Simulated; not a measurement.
Mn₂MoN₃ under compression: one row to predict

The cell was found from a structure generator's guess, not taken from experiment.

Level of theory: DFT PBE, scalar-relativistic, plane waves, PAW. Cutoff 420 eV, Γ-centred 12×12×4 mesh (6-atom cell), Gaussian smearing of 0.10 eV, collinear spin.

```
CELL_PARAMETERS angstrom
2.89405 0.00000 0.00000
-1.44702 2.50632 0.00000
0.00000 0.00000 7.57230
ATOMIC_POSITIONS crystal
Mn 0.33333 0.66667 0.65260
Mn 0.66667 0.33333 0.34740
Mo 0.00000 0.00000 0.00000
N 0.33333 0.66667 0.18372
N 0.66667 0.33333 0.81628
N 0.00000 0.00000 0.50000
```

The cell was set to several volumes, with shape and atoms relaxed at each where symmetry leaves them free. Pressure is positive in compression, and energies count from the lowest row. No row has a gap on its mesh.

| row | V (Å³/atom) | P (GPa) | ΔE (meV/atom) | largest moment (μB) |
| --- | --- | --- | --- | --- |
| 1 | 8.056 | 45.11 | 135.8 | 2.10 |
| 2 | 8.330 | 30.61 | 71.6 | 2.19 |
| 3 | 8.605 | ? | ? | ? |
| 4 | 8.880 | 8.34 | 6.6 | 2.39 |
| 5 | 9.154 | 0.00 | 0.0 | 2.49 |
| 6 | 9.429 | -6.30 | 5.7 | 2.63 |
| 7 | 9.703 | -9.11 | 20.0 | 2.89 |
| 8 | 10.070 | -12.37 | 43.7 | 3.18 |

**Question.** Find B = −V·ΔP/ΔV from rows 4 and 6 and from rows 1 and 2, and from the two its slope B′ and its value B0 at zero pressure.

**Answer.** Rows 4 and 6 give −(8.880 + 9.429)/2 × (-6.30 − (8.34))/(9.429 − 8.880) = 244.1 GPa at a mean pressure of 1.02 GPa. Rows 1 and 2 give −(8.056 + 8.330)/2 × (30.61 − (45.11))/(8.330 − 8.056) = 433.6 GPa at a mean pressure of 37.86 GPa. So B′ = (433.6 − 244.1)/(37.86 − (1.02)) = 5.14 and B0 = 244.1 − 5.14 × (1.02) = 238.9 GPa. A third-order Birch–Murnaghan fit to all the energies gives B0 = 214.4 GPa and B′ = 8.7, with a misfit of 1.0 meV/atom rms that points to a change of structure or state along the series.

**Question.** Estimate the pressure and energy of row 3.

**Answer.** From row 5, V0 = 9.154 × (1 + (0.00)/238.9) = 9.154 Å³/atom. Murnaghan's form P = (B0/B′)·[(V0/V)^B′ − 1] gives (238.9/5.14) × [(9.154/8.605)^5.14 − 1] = 17.39 GPa; the computed pressure is 18.67 GPa, so the estimate is off by -1.28 GPa. The work of compression from row 4, with the mean of the two pressures, gives ΔE = 6.6 + (17.39 + 8.34)/2 × (8.880 − 8.605)/160.2 × 1000 = 28.7 meV/atom (1 eV/Å³ = 160.2 GPa); the computed value is 29.6 meV/atom. Its largest moment is 2.30 μB.

Another magnetic order may lie lower. All volumes keep the k mesh of the relaxed cell. The moments change along the series, which bends the curve. A structure relaxed within its symmetry needn't be a true minimum.

Wall-clock times with 6 atoms in the input, where recorded: PBE cell relaxation (2 runs), 17 to 85 s each; PBE fixed-volume relaxation (7 runs), 51 to 74 s each. They ran on one thread of Intel Xeon 6975P-C (Granite Rapids). Launch command: `dft run input.yaml --threads 1 --pin off --max-ram 2560MiB --backend cpu --events-out ev --progress --plain --runs-dir out`. The times give a sense of scale, and aren't a controlled comparison. The hosts were shared with other jobs. The program was a development build.
